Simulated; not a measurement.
# B6O: what a guessed cell relaxes into, part 2 of 3

Aim: relax a trial structure of B6O and see where it ends.

DFT PBE, scalar-relativistic, plane waves, PAW.

## (4) A loose first relaxation

Contents of input.yaml:

```yaml
crystal:
  lattice:
    - [-2.38393821, 2.38393821, 2.83669959]
    - [2.38393821, -2.38393821, 2.83669959]
    - [2.38393821, 2.38393821, -2.83669959]
  atoms:
    - { symbol: B, position: [0.5, 0.0, 0.5] }
    - { symbol: B, position: [0.0, 0.5, 0.5] }
    - { symbol: B, position: [0.0, 0.22366399, 0.22366399] }
    - { symbol: B, position: [0.0, 0.77633601, 0.77633601] }
    - { symbol: B, position: [0.77633601, 0.0, 0.77633601] }
    - { symbol: B, position: [0.22366399, 0.0, 0.22366399] }
    - { symbol: O, position: [0.0, 0.0, 0.0] }
basis:
  ecutwfc: 420
kpoints:
  mp_grid: { grid: [6, 6, 6] }
hamiltonian:
  xc: pbe
scf:
  occupations: { method: gaussian, width: 0.1 }
  lower_state_search: "off"
output:
  forces: true
  stress: true
  eigenvalues: true
relax:
  adjacent_minimum: "off"
  f_tol: 0.04
  max_steps: 70
  cell: { stress_tol: 0.4 }
```

Launch:

```console
dft run input.yaml --threads 1 --pin off --max-ram 2048MiB --backend cpu --events-out ev --progress --plain --runs-dir out
```

Log:

```text
Warning: RAYON_NUM_THREADS=1 ignored (pool sized by the plan → 1); use --threads N
Engine: dft, aarch64-unknown-linux-gnu
Pseudopotentials: kind: paw
Pseudopotential: B, paw, valence charge 3, recommended cutoff 420 eV (normal), B.paw
Pseudopotential: O, paw, valence charge 6, recommended cutoff 420 eV (normal), O.paw
Functional definition: PBE
  parameter kappa = 0.804
  parameter beta = 0.06672455060314922
  exchange = pbe_x(kappa = kappa, mu = beta*pi^2/3)
  correlation = pbe_c(beta = beta)
Crystal: 7 atoms, lattice volume = 64.486 Å³
Basis set: ecut = 420 eV, 1281 PW (Γ), exchange–correlation on 60×60×60 points (8 copies of the dense FFT grid, shifted against one another)
Bands: 19, of which v1, the nominal top of the filled ones, is band 12 counted from 1 (11 counted from 0)
Symmetry: 16 space group operations
Space group: I4/mmm (ITA 139), of the structure as read, at distance tolerance 4.0e-5 Å
k-points: 30 of 216
Non-local potential: B, projectors of the file, l = 0: 2, l = 1: 2, l = 2: 1
Non-local potential: O, projectors of the file, l = 0: 2, l = 1: 2, l = 2: 1
PAW form: soft (Blöchl's): semilocal exchange-correlation on the pseudo side does not see the compensation charge
PAW one-centre angular grid: B, 110 points (default); XC on 64 Gauss nodes
PAW one-centre angular grid: O, 110 points (default); XC on 64 Gauss nodes
Initial density: superposition of atomic densities (neutral atoms: chi_scale 0, normalization atom), corrected by the library's trained network
Initial wavefunctions: pseudopotential atomic-orbital guess
Functional: x = pbe(κ = 0.804, μ = 0.2195149727645171), c = pbe(β = 0.06672455060314922)
SCF iter   1: F=—  HF=-1466.003639 eV  |F-HF|=—  |Δ(HF+E_count)|=         —  Δρ=8.27e-2  dr2=4.71e0  ethr=1.77e-3  ⟨swp⟩=6.7  Hψ=3519  notcnv=0  defer=2
preconditioner: auto → LDOS  [metal: Δε(μ)=0.014 eV  Ē_g=13.842 eV  σ=0.100 eV  W_gap=0.08  n_scr=14 (ndim 8)  ℏωp=21.7 eV  f_vac=0.067  D(μ)=1.33/eV (n_scr^D=12)  β→1.0]
SCF iter   2: F=—  HF=-1465.032610 eV  |F-HF|=—  |Δ(HF+E_count)|=   9.71e-1  Δρ=5.95e-2  dr2=1.72e0  ethr=1.77e-3  ⟨swp⟩=4.2  Hψ=1915  notcnv=0  defer=56
SCF iter   3: F=—  HF=-1464.463706 eV  |F-HF|=—  |Δ(HF+E_count)|=   5.69e-1  Δρ=2.33e-3  dr2=1.47e-3  ethr=1.77e-3  ⟨swp⟩=3.2  Hψ=1283  notcnv=0  defer=52
SCF iter   4: F=—  HF=-1464.465514 eV  |F-HF|=—  |Δ(HF+E_count)|=   1.81e-3  Δρ=5.23e-4  dr2=1.18e-4  ethr=6.12e-6  ⟨swp⟩=2.6  Hψ=1171  notcnv=0  defer=51
SCF iter   5: F=—  HF=-1464.465553 eV  |F-HF|=—  |Δ(HF+E_count)|=   3.98e-5  Δρ=6.97e-5  dr2=1.80e-6  ethr=4.92e-7  ⟨swp⟩=2.9  Hψ=952  notcnv=0  defer=51
SCF iter   6: F=—  HF=-1464.465571 eV  |F-HF|=—  |Δ(HF+E_count)|=   1.77e-5  Δρ=1.50e-5  dr2=1.29e-7  ethr=4.17e-10  ⟨swp⟩=14.5  Hψ=3724  notcnv=0
SCF iter   7: F=-1464.465571 eV  HF=-1464.465571 eV  |F-HF|=6.18e-10  |Δ(HF+E_count)|=   2.17e-8  Δρ=2.70e-6  dr2=4.58e-9  ethr=4.17e-10  ⟨swp⟩=5.0  Hψ=1908  notcnv=0
SCF 1 converged in 7 iterations: F = -1464.465571 eV  dr2 = 4.58e-9
relax step   1: F+E_penalty+E_count = -1464.46557106 eV  Δ(F+E_penalty+E_count) = +0.000e0 eV  max|allowed force component| = 2.816e1 eV/Å  Δτ_max = 0.0000 Å  P = +180.697 GPa  Ω = 64.486 Å³  (7 SCF iters, dr2 threshold 1.00e-7 eV, accepted)
Crystal: 7 atoms, lattice volume = 71.115 Å³
Basis set: ecut = 420 eV, 1405 PW (Γ), exchange–correlation on 60×60×60 points (8 copies of the dense FFT grid, shifted against one another)
Initial density: handed on by an earlier stage of this run
Initial wavefunctions: those handed on with the density
SCF iter   1: F=—  HF=-1478.070761 eV  |F-HF|=—  |Δ(HF+E_count)|=         —  Δρ=6.55e-2  dr2=3.60e0  ethr=3.10e-3  ⟨swp⟩=8.1  Hψ=3379  notcnv=0
preconditioner: auto → LDOS  [metal: Δε(μ)=0.053 eV  Ē_g=12.715 eV  σ=0.100 eV  W_gap=0.28  n_scr=14 (ndim 8)  ℏωp=20.7 eV  f_vac=0.079  D(μ)=2.49/eV (n_scr^D=18)  β→1.0]
SCF iter   2: F=—  HF=-1477.096523 eV  |F-HF|=—  |Δ(HF+E_count)|=   9.74e-1  Δρ=3.53e-2  dr2=5.39e-1  ethr=3.10e-3  ⟨swp⟩=4.1  Hψ=1546  notcnv=0  defer=53
preconditioner: auto → none  [insulator: Δε(μ)=0.128 eV  Ē_g=10.542 eV  σ=0.100 eV  W_gap=0.63  n_scr=14 (ndim 8)  ℏωp=18.7 eV  f_vac=0.059  D(μ)=1.05/eV (n_scr^D=0)  ε∞_Penn≈4.1  β→0.5]
SCF iter   3: F=—  HF=-1476.952465 eV  |F-HF|=—  |Δ(HF+E_count)|=   1.44e-1  Δρ=4.80e-3  dr2=1.53e-2  ethr=2.24e-3  ⟨swp⟩=2.8  Hψ=1163  notcnv=0  defer=53
SCF iter   4: F=—  HF=-1476.952679 eV  |F-HF|=—  |Δ(HF+E_count)|=   2.14e-4  Δρ=2.11e-3  dr2=2.53e-3  ethr=6.37e-5  ⟨swp⟩=2.2  Hψ=846  notcnv=0  defer=53
SCF iter   5: F=—  HF=-1476.953064 eV  |F-HF|=—  |Δ(HF+E_count)|=   3.85e-4  Δρ=8.03e-4  dr2=2.23e-4  ethr=1.06e-5  ⟨swp⟩=2.2  Hψ=679  notcnv=0  defer=53
SCF iter   6: F=—  HF=-1476.953273 eV  |F-HF|=—  |Δ(HF+E_count)|=   2.09e-4  Δρ=2.15e-4  dr2=1.74e-5  ethr=9.30e-7  ⟨swp⟩=2.5  Hψ=833  notcnv=0  defer=53
SCF iter   7: F=-1476.953286 eV  HF=-1476.953286 eV  |F-HF|=1.49e-7  |Δ(HF+E_count)|=   1.24e-5  Δρ=3.31e-5  dr2=4.27e-7  ethr=2.92e-9  ⟨swp⟩=11.3  Hψ=3729  notcnv=0
SCF 2 converged in 7 iterations: F = -1476.953286 eV  dr2 = 4.27e-7
relax step   2: F+E_penalty+E_count = -1476.95328582 eV  Δ(F+E_penalty+E_count) = -1.249e1 eV  max|allowed force component| = 1.003e1 eV/Å  Δτ_max = 0.0540 Å  P = +106.438 GPa  Ω = 71.115 Å³  energy of the carried Pulay correction = -1.611e-2 eV  (7 SCF iters, dr2 threshold 7.00e-7 eV, accepted)
Crystal: 7 atoms, lattice volume = 78.091 Å³
Basis set: ecut = 420 eV, 1521 PW (Γ), exchange–correlation on 60×60×60 points (8 copies of the dense FFT grid, shifted against one another)
iter 1 solved again at ethr=3.03e-3 eV; its pass at ethr=3.10e-3 eV (dr2=7.28e-1 eV) is discarded
SCF iter   1: F=—  HF=-1483.116623 eV  |F-HF|=—  |Δ(HF+E_count)|=         —  Δρ=2.98e-2  dr2=7.26e-1  ethr=3.03e-3  ⟨swp⟩=1.0  Hψ=3821  notcnv=0
preconditioner: auto → LDOS  [metal: Δε(μ)=0.008 eV  Ē_g=11.953 eV  σ=0.100 eV  W_gap=0.05  n_scr=14 (ndim 8)  ℏωp=19.7 eV  f_vac=0.082  D(μ)=4.25/eV (n_scr^D=42)  β→1.0]
SCF iter   2: F=—  HF=-1482.820823 eV  |F-HF|=—  |Δ(HF+E_count)|=   2.96e-1  Δρ=1.38e-2  dr2=7.32e-2  ethr=3.02e-3  ⟨swp⟩=3.0  Hψ=1273  notcnv=0
SCF iter   3: F=—  HF=-1482.829918 eV  |F-HF|=—  |Δ(HF+E_count)|=   9.10e-3  Δρ=3.22e-3  dr2=8.36e-3  ethr=3.05e-4  ⟨swp⟩=2.0  Hψ=1316  notcnv=0  defer=46
SCF iter   4: F=—  HF=-1482.830991 eV  |F-HF|=—  |Δ(HF+E_count)|=   1.07e-3  Δρ=9.99e-4  dr2=1.19e-3  ethr=3.48e-5  ⟨swp⟩=2.8  Hψ=944  notcnv=0  defer=46
SCF iter   5: F=—  HF=-1482.830810 eV  |F-HF|=—  |Δ(HF+E_count)|=   1.81e-4  Δρ=1.46e-4  dr2=2.35e-5  ethr=4.95e-6  ⟨swp⟩=2.0  Hψ=757  notcnv=0  defer=46
SCF iter   6: F=—  HF=-1482.830862 eV  |F-HF|=—  |Δ(HF+E_count)|=   5.24e-5  Δρ=3.13e-5  dr2=6.12e-7  ethr=2.92e-9  ⟨swp⟩=9.1  Hψ=3498  notcnv=0
SCF iter   7: F=-1482.830862 eV  HF=-1482.830862 eV  |F-HF|=1.69e-8  |Δ(HF+E_count)|=   1.14e-7  Δρ=4.75e-6  dr2=1.25e-8  ethr=2.55e-9  ⟨swp⟩=3.2  Hψ=2238  notcnv=0
SCF 3 converged in 7 iterations: F = -1482.830862 eV  dr2 = 1.25e-8
relax step   3: F+E_penalty+E_count = -1482.83086250 eV  Δ(F+E_penalty+E_count) = -5.878e0 eV  max|allowed force component| = 4.517e0 eV/Å  Δτ_max = 0.0221 Å  P = +63.307 GPa  Ω = 78.091 Å³  energy of the carried Pulay correction = -3.145e-2 eV  (7 SCF iters, dr2 threshold 7.00e-7 eV, accepted)
[... from here on, the SCF cycles and remarks between the steps are left out ...]
relax step   4: F+E_penalty+E_count = -1486.25311151 eV  Δ(F+E_penalty+E_count) = -3.422e0 eV  max|allowed force component| = 1.696e0 eV/Å  Δτ_max = 0.0174 Å  P = +33.076 GPa  Ω = 85.201 Å³  energy of the carried Pulay correction = -4.563e-2 eV  (7 SCF iters, dr2 threshold 7.00e-7 eV, accepted)
relax step   5: F+E_penalty+E_count = -1487.95019576 eV  Δ(F+E_penalty+E_count) = -1.697e0 eV  max|allowed force component| = 4.285e-1 eV/Å  Δτ_max = 0.0116 Å  P = +12.241 GPa  Ω = 90.680 Å³  energy of the carried Pulay correction = -5.569e-2 eV  (6 SCF iters, dr2 threshold 7.00e-7 eV, accepted)
relax step   6: F+E_penalty+E_count = -1488.55819225 eV  Δ(F+E_penalty+E_count) = -6.080e-1 eV  max|allowed force component| = 3.637e-1 eV/Å  Δτ_max = 0.0015 Å  P = -0.832 GPa  Ω = 92.110 Å³  energy of the carried Pulay correction = -5.820e-2 eV  (6 SCF iters, dr2 threshold 7.00e-7 eV, accepted)
relax step   7: F+E_penalty+E_count = -1488.76963713 eV  Δ(F+E_penalty+E_count) = -2.114e-1 eV  max|allowed force component| = 6.687e-3 eV/Å  Δτ_max = 0.0036 Å  P = -1.824 GPa  Ω = 88.255 Å³  energy of the carried Pulay correction = -5.132e-2 eV  (5 SCF iters, dr2 threshold 7.00e-7 eV, accepted)
relax step   8: F+E_penalty+E_count = -1488.93629811 eV  Δ(F+E_penalty+E_count) = -1.667e-1 eV  max|allowed force component| = 5.510e-2 eV/Å  Δτ_max = 0.0001 Å  P = -0.963 GPa  Ω = 83.893 Å³  energy of the carried Pulay correction = -4.312e-2 eV  (5 SCF iters, dr2 threshold 7.00e-7 eV, accepted)
relax step   9: F+E_penalty+E_count = -1489.06368513 eV  Δ(F+E_penalty+E_count) = -1.274e-1 eV  max|allowed force component| = 5.053e-2 eV/Å  Δτ_max = 0.0020 Å  P = -0.302 GPa  Ω = 79.624 Å³  energy of the carried Pulay correction = -3.462e-2 eV  (5 SCF iters, dr2 threshold 7.00e-7 eV, accepted)
relax step  10: F+E_penalty+E_count = -1489.13034439 eV  Δ(F+E_penalty+E_count) = -6.666e-2 eV  max|allowed force component| = 1.048e-1 eV/Å  Δτ_max = 0.0033 Å  P = +1.341 GPa  Ω = 75.500 Å³  energy of the carried Pulay correction = -2.593e-2 eV  (5 SCF iters, dr2 threshold 7.00e-7 eV, accepted)
relax step  11: F+E_penalty+E_count = -1489.13322677 eV  Δ(F+E_penalty+E_count) = -2.882e-3 eV  max|allowed force component| = 1.012e-1 eV/Å  Δτ_max = 0.0006 Å  P = +0.784 GPa  Ω = 75.644 Å³  energy of the carried Pulay correction = -2.624e-2 eV  (4 SCF iters, dr2 threshold 7.00e-7 eV, accepted)
relax step  12: F+E_penalty+E_count = -1489.13450719 eV  Δ(F+E_penalty+E_count) = -1.280e-3 eV  max|allowed force component| = 1.503e-1 eV/Å  Δτ_max = 0.0049 Å  P = +0.232 GPa  Ω = 75.616 Å³  energy of the carried Pulay correction = -2.618e-2 eV  (5 SCF iters, dr2 threshold 7.00e-7 eV, accepted)
relax step  13: F+E_penalty+E_count = -1489.13485283 eV  Δ(F+E_penalty+E_count) = -3.456e-4 eV  max|allowed force component| = 3.722e-2 eV/Å  Δτ_max = 0.0029 Å  P = -0.251 GPa  Ω = 75.934 Å³  energy of the carried Pulay correction = -2.686e-2 eV  (4 SCF iters, dr2 threshold 7.00e-7 eV, accepted)
relax step  14: F+E_penalty+E_count = -1489.71974220 eV  Δ(F+E_penalty+E_count) = -5.849e-1 eV  max|allowed force component| = 6.675e-2 eV/Å  Δτ_max = 0.0000 Å  P = +5.249 GPa  Ω = 75.934 Å³  stress off target by 7.64e0 GPa  SCF on the basis re-selected at this cell (its energy is not comparable with the rows above)  (6 SCF iters)
relax step  15: F+E_penalty+E_count = -1489.80703194 eV  Δ(F+E_penalty+E_count) = -8.729e-2 eV  max|allowed force component| = 1.227e-1 eV/Å  Δτ_max = 0.0035 Å  P = +1.225 GPa  Ω = 77.570 Å³  energy of the carried Pulay correction = -2.774e-3 eV  (6 SCF iters, dr2 threshold 7.00e-7 eV, accepted)
relax step  16: F+E_penalty+E_count = -1489.82861526 eV  Δ(F+E_penalty+E_count) = -2.158e-2 eV  max|allowed force component| = 5.527e-2 eV/Å  Δτ_max = 0.0060 Å  P = -0.228 GPa  Ω = 76.548 Å³  energy of the carried Pulay correction = +5.312e-4 eV  (7 SCF iters, dr2 threshold 7.00e-7 eV, accepted)
relax step  17: F+E_penalty+E_count = -1489.83444669 eV  Δ(F+E_penalty+E_count) = -5.831e-3 eV  max|allowed force component| = 2.232e-2 eV/Å  Δτ_max = 0.0018 Å  P = -0.031 GPa  Ω = 77.161 Å³  energy of the carried Pulay correction = -1.167e-3 eV  (4 SCF iters, dr2 threshold 7.00e-7 eV, accepted)
Basis set: ecut = 420 eV, 1511 PW (Γ), exchange–correlation on 72×72×72 points (8 copies of the dense FFT grid, shifted against one another)
iter 1 solved again at ethr=8.06e-8 eV; its pass at ethr=3.10e-3 eV (dr2=1.93e-5 eV) is discarded
SCF iter   1: F=—  HF=-1489.840441 eV  |F-HF|=—  |Δ(HF+E_count)|=         —  Δρ=3.20e-4  dr2=8.98e-6  ethr=8.06e-8  ⟨swp⟩=3.3  Hψ=4490  notcnv=0
preconditioner: auto → LDOS  [insulator: Δε(μ)=0.114 eV  Ē_g=9.420 eV  σ=0.100 eV  W_gap=0.52  n_scr=16 (ndim 8)  ℏωp=19.8 eV  f_vac=0.011  D(μ)=2.03/eV (n_scr^D=16)  ε∞_Penn≈5.4  β→1.0]
SCF iter   2: F=—  HF=-1489.840549 eV  |F-HF|=—  |Δ(HF+E_count)|=   1.09e-4  Δρ=2.44e-5  dr2=2.17e-7  ethr=3.74e-8  ⟨swp⟩=2.0  Hψ=931  notcnv=0
SCF iter   3: F=—  HF=-1489.840550 eV  |F-HF|=—  |Δ(HF+E_count)|=   5.77e-7  Δρ=5.17e-6  dr2=1.99e-8  ethr=9.06e-10  ⟨swp⟩=2.0  Hψ=929  notcnv=0
SCF iter   4: F=-1489.840550 eV  HF=-1489.840550 eV  |F-HF|=3.46e-11  |Δ(HF+E_count)|=  4.43e-10  Δρ=1.13e-6  dr2=1.44e-9  ethr=1.87e-11  ⟨swp⟩=6.4  Hψ=2456  notcnv=0
SCF 18 converged in 4 iterations: F = -1489.840550 eV  dr2 = 1.44e-9
relax step  18: F+E_penalty+E_count = -1489.84054985 eV  Δ(F+E_penalty+E_count) = -6.103e-3 eV  max|allowed force component| = 2.494e-2 eV/Å  Δτ_max = 0.0000 Å  P = +0.045 GPa  Ω = 77.161 Å³  stress off target by 1.20e-1 GPa  SCF on the basis re-selected at this cell (its energy is not comparable with the rows above)  (4 SCF iters)
basis re-selected at this cell: Δ(F+E_penalty+E_count) = -6.103e-3 eV, ΔP = +0.076 GPa vs the last step (what re-selecting the basis moved, of the pressure what is left beyond the Pulay correction that the steps carried, after the strain that the cell walked since its last selection, with what the two solves' SCF thresholds leave and, on support functions, any second-order correction that the steps lacked; it is no measure of the basis error at this ecutwfc). The dense FFT grid was sized anew with the basis: this SCF ran on 36×36×36 points, the steps before it on 32×32×32, so part of this shift can come from that change (see relax.cell in the input reference). This SCF's stress stands 1.20e-1 GPa from its target on what of the cell is left free (relax.cell.stress_tol is 4.00e-1 GPa) and its largest allowed force component is 2.49e-2 eV/Å (relax.f_tol is 4.00e-2 eV/Å): within both
SCF converged after 4 iterations
Free energy (F): -1489.840550 eV
Harris-Foulkes:  -1489.840550 eV  (|F-HF|=3.46e-11)
Internal energy: -1489.830415 eV  (E = F + TS)
E sigma→0 (E₀):  -1489.835482 eV
Entropy (-TS):   -0.010135 eV (-1.448 meV/atom)
Fermi energy:    5.883566 eV
--- Per-component energies (eV) ---
  E_band       = -67.743481
  E_kinetic    = 442.672614
  E_local      = -816.742236  (includes V_loc(G=0)·N_el)
  E_nonlocal   = 124.111059
  E_hartree    = 271.305065
  E_xc         = -255.759553
  E_vxc        = -308.727835  (∫ρ·V_xc dr)
  E_paw        = -629.322304  (= ΣΔE_a)
  E_vpaw       = -51.670233  (= ΣTr[D̂ρ^β])
  E_aug_tail   = 0.002419  (compensation charges beyond the density's cutoff)
  E_ewald      = -626.097478
  E_smearing   = -0.010135  (= −TS)
  E_closure    = -0.000000  (closes the sum)
  Σ components = -1489.840550   (vs F -1489.840550, Δ=0.00e0)
--- Forces (eV/Å), atoms counted from 1 ---
  atom   1  B      0.00000000     0.00000000     0.00000000
  atom   2  B      0.00000000    -0.00000000    -0.00000000
  atom   3  B      0.02493940     0.00000000    -0.00000000
  atom   4  B     -0.02493940     0.00000000     0.00000000
  atom   5  B     -0.00000000    -0.02493940     0.00000000
  atom   6  B      0.00000000     0.02493940    -0.00000000
  atom   7  O      0.00000000    -0.00000000    -0.00000000
  max |Σ_I F_I| component: 3.47e-18 eV/Å
--- Stress (GPa, compression-positive) ---
        0.119812      -0.000000       0.000000
       -0.000000       0.119812       0.000000
        0.000000       0.000000      -0.104759
  P = ⅓ Tr σ = 0.0450 GPa (0.450 kbar)
--- Band table (eV; the first three rows and the last of 30) ---
  k-point 0: bands = ["-19.9972", "-7.6105", "-7.6105", "-6.5853", "-3.0995", "-0.9518", "-0.9518", "0.6806", "1.1892", "1.6124", "4.1807", "5.5104", "5.5104", "5.7678", "5.7678", "7.8876", "9.0861", "10.3612", "10.3612"]
  k-point 1: bands = ["-19.9949", "-7.7705", "-7.6048", "-6.3467", "-3.1168", "-1.4080", "-0.9823", "0.5941", "1.1482", "1.9831", "4.4984", "5.7167", "5.7647", "5.9728", "6.1531", "8.0516", "8.8919", "9.7171", "9.8996"]
  k-point 2: bands = ["-19.9906", "-7.9968", "-7.5933", "-5.9245", "-3.1509", "-2.1675", "-1.0428", "0.4380", "1.0740", "2.6896", "4.7804", "6.3861", "6.4915", "6.5066", "7.1584", "8.3760", "8.4879", "8.7667", "9.1158"]
  k-point 29: bands = ["-19.9803", "-7.8477", "-7.8477", "-5.9954", "-3.3605", "-1.5697", "-1.5697", "0.3609", "0.7820", "4.6950", "5.4160", "5.5586", "5.5586", "6.6759", "6.6759", "8.2320", "9.5771", "10.0112", "10.1164"]
--- Relaxed structure (16 steps of the walk, 16 accepted, 2 SCFs on fresh bases) ---
  F+E_penalty+E_count = -1489.84054985 eV   max|allowed force component| = 2.494e-2 eV/Å   (the final SCF, on the basis selected at the relaxed cell)
  cell:  # Å, volume = 77.1614 Å³
    - [-3.1251685266046088, 3.1251685266046088, 1.975118058711898]
    - [3.1251685266046088, -3.1251685266046088, 1.975118058711898]
    - [3.1251685266046088, 3.1251685266046088, -1.975118058711898]
  atoms:
    - { symbol: B, position: [0.5, -4.3709127505472885e-34, 0.5] }
    - { symbol: B, position: [-9.177104879958705e-20, 0.5, 0.5] }
    - { symbol: B, position: [-9.177104879958729e-20, 0.24779290869816606, 0.24779290869816606] }
    - { symbol: B, position: [-9.177104879958735e-20, 0.752207091301834, 0.752207091301834] }
    - { symbol: B, position: [0.752207091301834, 1.4720632574660661e-34, 0.752207091301834] }
    - { symbol: B, position: [0.24779290869816606, 1.9455892632658714e-34, 0.24779290869816606] }
    - { symbol: O, position: [-9.17710487995872e-20, 1.4301242834384783e-35, -9.17710487995872e-20] }
```

It took 56 s on 1 thread of Arm Neoverse V1, shared host; peak memory 0.35 GiB.

The steps of the relaxation:

```csv
step,energy from step 1 (eV/cell),largest force component (eV/Å),pressure (GPa),volume (Å³)
1,0.0000,28.1571,180.70,64.49
2,-12.4877,10.0345,106.44,71.12
3,-18.3653,4.5171,63.31,78.09
4,-21.7875,1.6965,33.08,85.20
5,-23.4846,0.4285,12.24,90.68
6,-24.0926,0.3637,-0.83,92.11
7,-24.3041,0.0067,-1.82,88.26
8,-24.4707,0.0551,-0.96,83.89
9,-24.5981,0.0505,-0.30,79.62
10,-24.6648,0.1048,1.34,75.50
11,-24.6677,0.1012,0.78,75.64
12,-24.6689,0.1503,0.23,75.62
13,-24.6693,0.0372,-0.25,75.93
14,-25.2542,0.0668,5.25,75.93
15,-25.3415,0.1227,1.22,77.57
16,-25.3630,0.0553,-0.23,76.55
17,-25.3689,0.0223,-0.03,77.16
18,-25.3750,0.0249,0.04,77.16
```

Step 1 is the start. Steps 14, 18 each repeat the geometry before them on a plane-wave basis chosen anew, so the energy can jump there without any move.

Lengths and angles in the start's conventional setting:

|  | before | after | change |
| --- | --- | --- | --- |
| a (Å) | 4.768 | 6.250 | +31.1 % |
| b (Å) | 4.768 | 6.250 | +31.1 % |
| c (Å) | 5.673 | 3.950 | -30.4 % |
| volume (Å³/atom) | 9.21 | 11.02 | +19.7 % |
| shortest distance (Å) | 1.066 | 1.549 | +45.2 % |
| space group (0.01 Å) | I4/mmm | I4/mmm | same |

Forces and stress were held to the start's 16 operations: a distortion of lower symmetry was not tested.

## (5) Spin check on a coarse mesh

Contents of input.yaml:

```yaml
crystal:
  lattice:
    - [-3.1251685266, 3.1251685266, 1.9751180587]
    - [3.1251685266, -3.1251685266, 1.9751180587]
    - [3.1251685266, 3.1251685266, -1.9751180587]
  atoms:
    - { symbol: B, position: [0.5, 0.0, 0.5] }
    - { symbol: B, position: [0.0, 0.5, 0.5] }
    - { symbol: B, position: [0.0, 0.2477929087, 0.2477929087] }
    - { symbol: B, position: [0.0, 0.7522070913, 0.7522070913] }
    - { symbol: B, position: [0.7522070913, 0.0, 0.7522070913] }
    - { symbol: B, position: [0.2477929087, 0.0, 0.2477929087] }
    - { symbol: O, position: [0.0, 0.0, 0.0], spin: 1.0 }
basis:
  ecutwfc: 420
kpoints:
  mp_grid: { grid: [6, 6, 6] }
hamiltonian:
  xc: pbe
scf:
  occupations: { method: gaussian, width: 0.1 }
  lower_state_search: "off"
output:
  forces: true
  stress: true
  eigenvalues: true
  populations: true
magnetization:
  spin_polarized: true
```

Launch:

```console
dft run input.yaml --threads 1 --pin off --max-ram 2048MiB --backend cpu --events-out ev --progress --plain --runs-dir out
```

Log (excerpt; [...] marks lines left out):

```text
[...]
SCF converged after 15 iterations
Magnetization: 0.0000 μB (12.0000 up, 12.0000 down)
Absolute magnetization: 0.0000 μB (∫|ρ↑−ρ↓|, with the PAW one-centre terms)
Spin contamination: 0.0000 ħ² per cell (⟨S²⟩ above its minimum at these occupations)
[...]
Free energy (F): -1489.840550 eV
[...]
E sigma→0 (E₀):  -1489.835482 eV
Entropy (-TS):   -0.010135 eV (-1.448 meV/atom)
Fermi energy:    5.883548 eV
[...]
--- Löwdin populations: 7 sites ---
  site symbol       q [e]    m [muB]
     0      B      3.1541    -0.0000
     1      B      3.1541    -0.0000
     2      B      2.8248     0.0000
     3      B      2.8248     0.0000
     4      B      2.8248     0.0000
     5      B      2.8248     0.0000
     6      O      6.1905    -0.0000
  spilling = 0.008428 (of n_electrons = 24.000000)
```

Wall time 12 s (1 thread of Arm Neoverse V1, shared host); peak memory 0.37 GiB.

Per atom:

```
atom  Löwdin electrons
  B1              3.15
  B2              3.15
  B3              2.82
  B4              2.82
  B5              2.82
  B6              2.82
  O7              6.19
```

The Löwdin counts miss 0.20 of the 24 electrons, which the atomic orbitals do not span, so they are no charges.

The same cell is solved with trial moments on O. The largest site moment that stays is 0.00 μB and the cell's total 0.00 μB. The workflow keeps spin only above 0.25 μB on a site, so the next run goes without spin.

[end of part 2 of 3]
